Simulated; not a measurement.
# armchair graphene nanoribbon (N = 10, bare edges): bands by functional and under strain, part 2 of 4

What gap, if any, does the armchair graphene nanoribbon (N = 10, bare edges) have, and how does it change with the functional and under strain?

DFT PBE, plane waves, PAW; relaxation of a wire's period (the session's first sound run).

So far. Step 2 (Relaxing the period): The cell's length comes to 4.323 Å with no moment.

**3. The perfect wire**

This step: DFT PBE, plane waves, PAW; channels and complex bands of a perfect wire.

At the relaxed period the Bloch states of the perfect wire are found at each energy: those that move forward count the open channels, and those that decay describe how a disturbance dies away inside the wire itself. An energy step of 0.035 eV is under the 0.039 eV that the program asks for its thermal average at 300 K.

The input, input.yaml:

```yaml
crystal:
  lattice:
    - [18.068, 0.0, 0.0]
    - [0.0, 7.0, 0.0]
    - [0.0, 0.0, 4.3232509959]
  atoms:
    - { symbol: C, position: [0.199706107, 0.5, 0.023472403] }
    - { symbol: C, position: [0.329705735, 0.5, 0.000727372] }
    - { symbol: C, position: [0.46604497, 0.5, 0.00023511] }
    - { symbol: C, position: [0.602127296, 0.5, 0.001037735] }
    - { symbol: C, position: [0.738569263, 0.5, 0.004218773] }
    - { symbol: C, position: [0.199706107, 0.5, 0.30986093] }
    - { symbol: C, position: [0.329705735, 0.5, 0.332605961] }
    - { symbol: C, position: [0.46604497, 0.5, 0.333098223] }
    - { symbol: C, position: [0.602127296, 0.5, 0.332295598] }
    - { symbol: C, position: [0.738569263, 0.5, 0.32911456] }
    - { symbol: C, position: [0.261419921, 0.5, 0.504218766] }
    - { symbol: C, position: [0.397861895, 0.5, 0.501037735] }
    - { symbol: C, position: [0.533944222, 0.5, 0.500235103] }
    - { symbol: C, position: [0.670283454, 0.5, 0.500727372] }
    - { symbol: C, position: [0.800283079, 0.5, 0.523472407] }
    - { symbol: C, position: [0.261419921, 0.5, 0.829114567] }
    - { symbol: C, position: [0.397861895, 0.5, 0.832295598] }
    - { symbol: C, position: [0.533944222, 0.5, 0.83309823] }
    - { symbol: C, position: [0.670283454, 0.5, 0.832605961] }
    - { symbol: C, position: [0.800283079, 0.5, 0.809860926] }
kpoints:
  mp_grid: { grid: [1, 1, 19] }
  band_path: { path: ["Γ", Z], npoints: 50 }
scf:
  occupations: { method: fermi_dirac, width: 0.05 }
hamiltonian:
  xc: pbe
output:
  transmission:
    e_range: [-2, 2]
    de: 0.035
    kmesh: [1, 1]
    reduced_basis: true
    leads: [[0, 0]]
  dos: { e_range: [-5, 4] }
  write_potential: true
  write_density: true
  volumetric_format: npy
  elf: true
```

Started as:

```console
$ dft run input.yaml --threads 8 --pin off --max-ram 16384MiB --backend cpu --events-out ev --progress --plain --runs-dir out
```

Numbers of over 12 decimals in the logs are rounded to 6 here.

Log:

```text
[...]
Crystal: 20 atoms, lattice volume = 546.787 Å³
Basis set: ecut = 420 eV, 10693 PW (Γ)
Bands: 60, of which v1, the nominal top of the filled ones, is band 40 counted from 1 (39 counted from 0)
Symmetry: 8 space group operations
[...]
k-points: 10 of 19
[...]
SCF iter   1: F=—  HF=-5010.400874 eV  |F-HF|=—  |Δ(HF+E_count)|=         —  Δρ=7.53e-3  dr2=2.66e-1  ethr=1.77e-3  ⟨swp⟩=13.6  Hψ=4059  notcnv=0  defer=62
[...]
SCF iter   8: F=-5010.341679 eV  HF=-5010.341679 eV  |F-HF|=6.25e-9  |Δ(HF+E_count)|=   7.16e-8  Δρ=3.68e-6  dr2=6.97e-8  ethr=1.25e-10  ⟨swp⟩=21.2  Hψ=3722  notcnv=0
SCF 1 converged in 8 iterations: F = -5010.341679 eV  dr2 = 6.97e-8
[...]
NSCF: frozen V_eff on 51 k-points
transmission: 6 of 6 steps passed
WARN: The output density's exchange-correlation potential varies sharply where the density is thin. Do not read a vacuum level from v_tot or v_xc, or from such a field of the output density. On a cell that repeats whose density bears no net charge and no dipole along the vacuum's axis use v_es (v_loc + v_h of the components); under efield.dipole_correction with no amplitude use v_es + v_field, which holds any externa [...]
Second SCF, for the conductance: iteration 1, dr2 8.153e-8 eV
Second SCF, for the conductance: iteration 2, dr2 1.591e-8 eV
Second SCF, for the conductance: iteration 3, dr2 3.970e-9 eV
transmission: 6 of 6 steps passed
SCF converged after 8 iterations
Free energy (F): -5010.341679 eV
[...]
Internal energy: -5010.341661 eV  (E = F + TS)
E sigma→0 (E₀):  -5010.341670 eV
Entropy (-TS):   -0.000018 eV (-0.001 meV/atom)
Fermi energy:    -1.034599 eV
[...]
--- Band table (eV; the first three rows and the last of 10) ---
  k-point 0: bands = [... 36 lower, -2.8673, -2.5523, -1.5880, -1.4901, -0.4288, -0.2321, 0.2280, 0.5969, ... 16 higher]
  k-point 1: bands = [... 36 lower, -2.8718, -2.6796, -1.7939, -1.5991, -0.2171, -0.1297, 0.3708, 0.6335, ... 16 higher]
  k-point 2: bands = [... 36 lower, -3.0002, -2.8897, -2.2054, -1.8589, 0.1077, 0.2091, 0.5304, 0.5821, ... 16 higher]
  k-point 9: bands = [... 36 lower, -3.5415, -3.5355, -3.5309, -3.4059, -0.5121, -0.5065, 1.3016, 1.4114, ... 16 higher]
--- Transmission ---
  basis      : 1115 plane waves across, 6 finite elements along
  points     : 1, standing for a mesh of 1 x 1
  filling    : by a second SCF (3 iterations) under fermi_dirac of width 0.025852 eV on a mesh of 1 x 1 x 49, whose Fermi level is -1.020980 eV
  energies   : 115 from -2.000000 to 1.990000 eV about the Fermi level, 0.035000 eV apart; the leads are filled to 0.000000 eV, and channels, transmission and decay are at -0.005000 eV
  crystal 0  : C20, at the sites [0, 0], period 4.3233 Å: whole cells are its period
    offset         : up to 0.0000 Å between an atom of the period and one for which it stands
    filled         : 0.8 meV over the level at which it is neutral
    channels       : 0.000000e0 a spin
    conductance    : 1.2430e6 S/m² at 300 K; may be off by some 0.0 % by where its bands' edges are placed, 0.9 % from the distance to neutral
    slowest decay  : 0.0825 /Å at (0.0000, 0.0000)
```

Run time: 37 min. Hardware: 8 threads of Arm Neoverse V2, shared host; peak memory 11 GiB; 3.4 h of CPU time.

Numbers from this step:

```yaml
channels_at_the_energy_nearest_the_fermi_level_one_spin: 0
conductance_of_the_lead_as_this_run_defines_it: 2.03e-8 G₀
slowest_decay_in_the_lead_at_the_energy_nearest_the_fermi_level: 0.0825 Å⁻¹
band_gap: 0.9731 eV
```

Open channels of the lead, one spin against energy, zero at the Fermi level:

| energy (eV) | open channels of the lead, one spin |
| --- | --- |
| -2.000 | 4 |
| -1.895 | 4 |
| -1.790 | 3 |
| -1.685 | 3 |
| -1.615 | 3 |
| -1.510 | 2 |
| -1.405 | 2 |
| -1.300 | 2 |
| -1.195 | 2 |
| -1.090 | 2 |
| -0.985 | 2 |
| -0.915 | 2 |
| -0.810 | 2 |
| -0.705 | 2 |
| -0.600 | 2 |
| -0.495 | 1 |
| -0.390 | 0 |
| -0.285 | 0 |
| -0.215 | 0 |
| -0.110 | 0 |
| -0.005 | 0 |
| 0.100 | 0 |
| 0.205 | 0 |
| 0.310 | 0 |
| 0.415 | 0 |
| 0.485 | 0 |
| 0.590 | 2 |
| 0.695 | 3 |
| 0.800 | 4 |
| 0.905 | 4 |
| 1.010 | 4 |
| 1.115 | 4 |
| 1.185 | 4 |
| 1.290 | 5 |
| 1.395 | 5 |
| 1.500 | 5 |
| 1.605 | 5 |
| 1.710 | 5 |
| 1.815 | 4 |
| 1.885 | 4 |

The slowest values at each energy, most degenerate partners merged, listed up to 1.5 1/Å. The Im kz of the slowest decaying states by energy, zero at the Fermi level:

| energy (eV) | decay 1 (Å⁻¹) | decay 2 (Å⁻¹) | decay 3 (Å⁻¹) | decay 4 (Å⁻¹) |
| --- | --- | --- | --- | --- |
| -2.000 | 0.0840 | 0.239 | 0.355 | 0.436 |
| -1.790 | 0.133 | 0.299 | 0.363 | 0.396 |
| -1.615 | 0.154 | 0.332 | 0.422 | 0.451 |
| -1.405 | 0.0725 | 0.174 | 0.363 | 0.446 |
| -1.195 | 0.112 | 0.189 | 0.388 | 0.463 |
| -0.985 | 0.136 | 0.200 | 0.409 | 0.445 |
| -0.810 | 0.149 | 0.206 | 0.425 | 0.427 |
| -0.600 | 0.160 | 0.211 | 0.401 | 0.442 |
| -0.390 | 0.0598 | 0.0609 | 0.166 | 0.213 |
| -0.215 | 0.0762 | 0.101 | 0.168 | 0.212 |
| -0.005 | 0.0825 | 0.121 | 0.167 | 0.209 |
| 0.205 | 0.0777 | 0.126 | 0.163 | 0.204 |
| 0.415 | 0.0591 | 0.115 | 0.127 | 0.154 |
| 0.590 | 0.00582 | 0.0926 | 0.142 | 0.186 |
| 0.800 | 0.123 | 0.172 | 0.487 | 0.517 |
| 1.010 | 0.0929 | 0.152 | 0.462 | 0.524 |
| 1.185 | 0.0493 | 0.132 | 0.437 | 0.530 |
| 1.395 | 0.0970 | 0.402 | 0.535 | 0.556 |
| 1.605 | 0.0231 | 0.356 | 0.539 | 0.554 |
| 1.815 | 0.106 | 0.138 | 0.295 | 0.543 |

The electronic bands at the labelled points (eV, zero at the Fermi level):

| point | band 37 | band 38 | band 39 | band 40 | band 41 | band 42 | band 43 | band 44 |
| --- | --- | --- | --- | --- | --- | --- | --- | --- |
| Γ | -1.83 | -1.52 | -0.55 | -0.46 | 0.61 | 0.80 | 1.26 | 1.63 |
| halfway | -2.42 | -2.39 | -1.92 | -1.77 | 1.08 | 1.12 | 1.95 | 2.11 |
| Z | -2.50 | -2.50 | -2.44 | -2.44 | 0.52 | 0.52 | 2.39 | 2.39 |

Valence density in the ca plane at fractional y = 0.500, with atoms of C within 0.2 Å of it. It is the smooth field of the valence electrons, not physical close to the nuclei.

Ten even steps from '_' (0.0 e/Å³) to '@' (2.3 e/Å³), each cell a mean:
```
____________________________
____________________________
____________________________
____________....::::::......
::______..==**##%%@@@@####++
**++====++####++======++##%%
##******##%%##--::....--**%%
--......::++%%####****##%%**
++--::--==##%%**==--==++####
%%########%%**--..__..::++%%
==::..::--**%%**++==++**%%##
==::....--**%%##**++****%%##
####**####%%##--......::++%%
++==----++##%%++------++##%%
--..__..::++%%##########%%**
##**++****%%##==::....--**%%
**++==++**####==::..::--**%%
--......::++%%##########%%**
##**####**%%##++--::--==**%%
**##%%##**++--..______..--++
..........__________________
____________________________
____________________________
____________________________
```
Columns run along c (4.3 Å), rows up along a (18.1 Å). Atoms in or near the plane, at fractional coordinates: C at (0.02, 0.20), C at (0.00, 0.33), C at (0.00, 0.47), C at (0.00, 0.60), C at (0.00, 0.74), C at (0.31, 0.20), C at (0.33, 0.33), C at (0.33, 0.47), C at (0.33, 0.60), C at (0.33, 0.74), C at (0.50, 0.26), C at (0.50, 0.40), C at (0.50, 0.53), C at (0.50, 0.67) and more.

Electrostatic potential energy in the ca plane at fractional y = 0.500, with atoms of C within 0.2 Å of it. With pseudopotentials it is smooth inside the atoms' cores, unlike the true potential.

Ten even steps from '0' (-71 eV) to '9' (4 eV), each cell a mean:
```
99999999999999
99999999999999
99999999999999
99999988898889
99999730153016
45764455687554
13651258898862
88988620374114
67886544687545
02640048999851
78887633576335
78987632475225
03641148899851
57875555787555
89998610364004
24752257898863
35763357888763
88998610264004
34653456787654
23642379999974
99999999999999
99999999999999
99999999999999
99999999999999
```
Columns run along c (4.3 Å; values clipped at the 3rd and 97th percentile), rows up along a (18.1 Å). Atoms in or near the plane, at fractional coordinates: C at (0.02, 0.20), C at (0.00, 0.33), C at (0.00, 0.47), C at (0.00, 0.60), C at (0.00, 0.74), C at (0.31, 0.20), C at (0.33, 0.33), C at (0.33, 0.47), C at (0.33, 0.60), C at (0.33, 0.74), C at (0.50, 0.26), C at (0.50, 0.40), C at (0.50, 0.53), C at (0.50, 0.67) and more.

ELF in the ca plane at fractional y = 0.500, with atoms of C within 0.2 Å of it. It is the smooth field of the valence electrons, not physical close to the nuclei.

Ten even steps from '_' (0.00) to '@' (0.89), each cell a mean:
```
____________________________
____________..............__
::______..==++++++++++++++==
**::__..++%%%%##%%%%%%##%%%%
%%--__::**@@##::++@@##::++@@
++**##**++##@@**++##**++%%%%
--**@@##==++%%**--::::++%%**
**--..::++##**--**@@##--++##
##++====**@@@@**++******%%@@
::**@@%%::==##**::__..++##++
##==----**%%%%++**####++##%%
##--::--**%%##==**%%##==**%%
::**@@%%--==##**::..::++##++
**++++++**%%@@##++++++**%%@@
**::..::++##++::**@@%%--==##
==**%%##==**%%##--::--**%%##
++**##**++##%%##==----**%%##
++::..::==##++::**@@%%::==##
++**%%##==##@@##++++++**@@@@
--**@@##--**@@##--__..**@@##
####%%####%%##++..____==##%%
============--..______..::==
__......____________________
____________________________
```
Columns run along c (4.3 Å), rows up along a (18.1 Å). Atoms in or near the plane, at fractional coordinates: C at (0.02, 0.20), C at (0.00, 0.33), C at (0.00, 0.47), C at (0.00, 0.60), C at (0.00, 0.74), C at (0.31, 0.20), C at (0.33, 0.33), C at (0.33, 0.47), C at (0.33, 0.60), C at (0.33, 0.74), C at (0.50, 0.26), C at (0.50, 0.40), C at (0.50, 0.53), C at (0.50, 0.67) and more.

By hand: a barrier of this wire, of length L, would pass T ∝ exp(−2κL) at this energy; with κ = 0.0825 Å⁻¹ one decade takes ln 10 / (2κ) = 14.0 Å.

At the computed energy nearest the Fermi level there are 0 channels a spin, and the thermal average gives 2.0e-8 G₀; the gap is 0.97 eV.

**4. Levels at the same atoms, level LDA, cutoff 420 eV**

This step: DFT LDA, plane waves, PAW; bands of a perfect wire at the PBE geometry.

The atoms stay at the PBE geometry and the functional changes. At fixed atoms LDA and the gradient-corrected functionals usually give like bands; this run checks that. Against the first PBE run of this kind, the mesh along the wire has 14 points against 19.

input.yaml: that of step 3 with these lines changed.

```diff
@@ -27,3 +27,3 @@
 kpoints:
-  mp_grid: { grid: [1, 1, 19] }
+  mp_grid: { grid: [1, 1, 14] }
   band_path: { path: ["Γ", Z], npoints: 50 }
@@ -32,14 +32,2 @@
 hamiltonian:
-  xc: pbe
-output:
-  transmission:
-    e_range: [-2, 2]
-    de: 0.035
-    kmesh: [1, 1]
-    reduced_basis: true
-    leads: [[0, 0]]
-  dos: { e_range: [-5, 4] }
-  write_potential: true
-  write_density: true
-  volumetric_format: npy
-  elf: true
+  xc: lda
```

Log:

```text
[...]
Crystal: 20 atoms, lattice volume = 546.787 Å³
Basis set: ecut = 420 eV, 10693 PW (Γ)
Bands: 60, of which v1, the nominal top of the filled ones, is band 40 counted from 1 (39 counted from 0)
Symmetry: 8 space group operations
[...]
k-points: 8 of 14
[...]
SCF iter   1: F=—  HF=-4849.832446 eV  |F-HF|=—  |Δ(HF+E_count)|=         —  Δρ=8.03e-3  dr2=2.53e-1  ethr=1.77e-3  ⟨swp⟩=13.4  Hψ=3282  notcnv=0  defer=49
[...]
SCF iter   8: F=-4849.756258 eV  HF=-4849.756258 eV  |F-HF|=2.02e-8  |Δ(HF+E_count)|=   7.88e-8  Δρ=3.43e-6  dr2=5.14e-8  ethr=1.25e-10  ⟨swp⟩=22.8  Hψ=3005  notcnv=0
SCF 1 converged in 8 iterations: F = -4849.756258 eV  dr2 = 5.14e-8
[...]
SCF converged after 8 iterations
Free energy (F): -4849.756258 eV
[...]
Internal energy: -4849.756242 eV  (E = F + TS)
E sigma→0 (E₀):  -4849.756250 eV
Entropy (-TS):   -0.000016 eV (-0.001 meV/atom)
Fermi energy:    -1.274851 eV
[...]
--- Band table (eV; the first three rows and the last of 8) ---
  k-point 0: bands = [... 36 lower, -3.1230, -2.8020, -1.8416, -1.7435, -0.6905, -0.4918, -0.0500, 0.3023, ... 16 higher]
  k-point 1: bands = [... 36 lower, -3.1315, -3.0300, -2.1857, -1.9330, -0.3369, -0.3163, 0.2062, 0.3866, ... 16 higher]
  k-point 2: bands = [... 36 lower, -3.5482, -3.1742, -2.7775, -2.3396, 0.0456, 0.2036, 0.2507, 0.2764, ... 16 higher]
  k-point 7: bands = [... 36 lower, -3.7721, -3.7721, -3.7238, -3.7238, -0.7497, -0.7497, 1.0607, 1.0607, ... 16 higher]
```

It took 9.6 s on 8 threads; peak memory 1.9 GiB.

Numbers from this step:

```
band gap : 0.9938 eV
```

The electronic bands at the labelled points (eV, zero at the Fermi level):

| point | band 37 | band 38 | band 39 | band 40 | band 41 | band 42 | band 43 | band 44 |
| --- | --- | --- | --- | --- | --- | --- | --- | --- |
| Γ | -1.85 | -1.53 | -0.57 | -0.47 | 0.58 | 0.78 | 1.22 | 1.58 |
| halfway | -2.43 | -2.40 | -1.93 | -1.78 | 1.09 | 1.13 | 1.92 | 2.07 |
| Z | -2.50 | -2.50 | -2.45 | -2.45 | 0.53 | 0.53 | 2.34 | 2.34 |

The gap is 0.994 eV, against 0.973 eV under PBE at the relaxed period.

**5. Another level of theory, level PBEsol, cutoff 420 eV**

This step: DFT PBEsol, plane waves, PAW; bands of a perfect wire at the PBE geometry.

The atoms stay at the PBE geometry and the functional changes. At fixed atoms LDA and the gradient-corrected functionals usually give like bands; this run checks that. Against the first PBE run of this kind, the mesh along the wire has 14 points against 19.

input.yaml: that of step 4 with these lines changed.

```diff
@@ -32,2 +32,2 @@
 hamiltonian:
-  xc: lda
+  xc: pbesol
```

Log:

```text
[...]
Crystal: 20 atoms, lattice volume = 546.787 Å³
Basis set: ecut = 420 eV, 10693 PW (Γ)
Bands: 60, of which v1, the nominal top of the filled ones, is band 40 counted from 1 (39 counted from 0)
Symmetry: 8 space group operations
[...]
k-points: 8 of 14
[...]
--- Band table (eV; the first three rows and the last of 8) ---
  k-point 0: bands = [... 36 lower, -2.9241, -2.6082, -1.6434, -1.5423, -0.4837, -0.2867, 0.1642, 0.5228, ... 16 higher]
  k-point 1: bands = [... 36 lower, -2.9328, -2.8357, -1.9876, -1.7331, -0.1295, -0.1094, 0.4206, 0.5830, ... 16 higher]
  k-point 2: bands = [... 36 lower, -3.3534, -2.9760, -2.5807, -2.1417, 0.2558, 0.4017, 0.4522, 0.4859, ... 16 higher]
  k-point 7: bands = [... 36 lower, -3.5738, -3.5738, -3.5301, -3.5301, -0.5442, -0.5442, 1.2865, 1.2865, ... 16 higher]
[key lines of the parts left out:]
SCF converged after 8 iterations
Free energy (F): -4924.762523 eV
Fermi energy:    -1.071733 eV
```

The job ended after 9.6 s (8 threads; peak memory 1.9 GiB).

The gap is 0.998 eV, against 0.973 eV under PBE at the relaxed period.

**6. Another level of theory, level r2SCAN, cutoff 500 eV**

This step: DFT r2SCAN, plane waves, PAW; bands of a perfect wire at the PBE geometry.

The atoms stay at the PBE geometry and the functional changes. r2SCAN also reads the kinetic-energy density; it often gives larger moments and wider gaps than PBE, at a higher cost. Against the first PBE run of this kind, the cutoff is 500 eV against 420 and the mesh along the wire has 14 points against 19.

input.yaml: that of step 5 with these lines changed.

```diff
@@ -32,2 +32,2 @@
 hamiltonian:
-  xc: pbesol
+  xc: r2scan
```

Log:

```text
[...]
Crystal: 20 atoms, lattice volume = 546.787 Å³
Basis set: ecut = 500 eV, 13843 PW (Γ), exchange–correlation on 540×216×128 points (64 copies of the dense FFT grid, shifted against one another)
Bands: 60, of which v1, the nominal top of the filled ones, is band 40 counted from 1 (39 counted from 0)
Symmetry: 8 space group operations
[...]
k-points: 8 of 14
[...]
--- Band table (eV; the first three rows and the last of 8) ---
  k-point 0: bands = [... 36 lower, -3.0404, -2.7094, -1.6818, -1.5756, -0.4412, -0.2320, 0.2622, 0.6575, ... 16 higher]
  k-point 1: bands = [... 36 lower, -3.0503, -2.9472, -2.0448, -1.7781, -0.0660, -0.0422, 0.5325, 0.6567, ... 16 higher]
  k-point 2: bands = [... 36 lower, -3.4909, -3.0968, -2.6725, -2.2118, 0.3497, 0.4692, 0.5251, 0.5887, ... 16 higher]
  k-point 7: bands = [... 36 lower, -3.7932, -3.7932, -3.6880, -3.6880, -0.5177, -0.5177, 1.4708, 1.4708, ... 16 higher]
[key lines of the parts left out:]
SCF converged after 9 iterations
Free energy (F): -5024.028246 eV
Fermi energy:    -1.074441 eV
```

Run time: 17 s. Hardware: 8 threads; peak memory 3 GiB.

Electronic bands along the path, in eV, zero at the Fermi level:

| point | band 37 | band 38 | band 39 | band 40 | band 41 | band 42 | band 43 | band 44 |
| --- | --- | --- | --- | --- | --- | --- | --- | --- |
| Γ | -1.97 | -1.63 | -0.61 | -0.50 | 0.63 | 0.84 | 1.34 | 1.73 |
| halfway | -2.64 | -2.60 | -2.06 | -1.90 | 1.14 | 1.19 | 2.07 | 2.24 |
| Z | -2.72 | -2.72 | -2.61 | -2.61 | 0.56 | 0.56 | 2.55 | 2.55 |

The gap is 1.06 eV, against 0.973 eV under PBE at the relaxed period.

(Part 2 of 4 ends here.)

[Logs are printed without paths, hosts, clocks, repeated set-up lines and the standing remarks that a program may print on its own settings, such as how far it seeks lower states.]

[Hosts, paths, dates, database ids (printed as entryN), source tags and the programs' standing remarks are cut or masked in the printed files.]
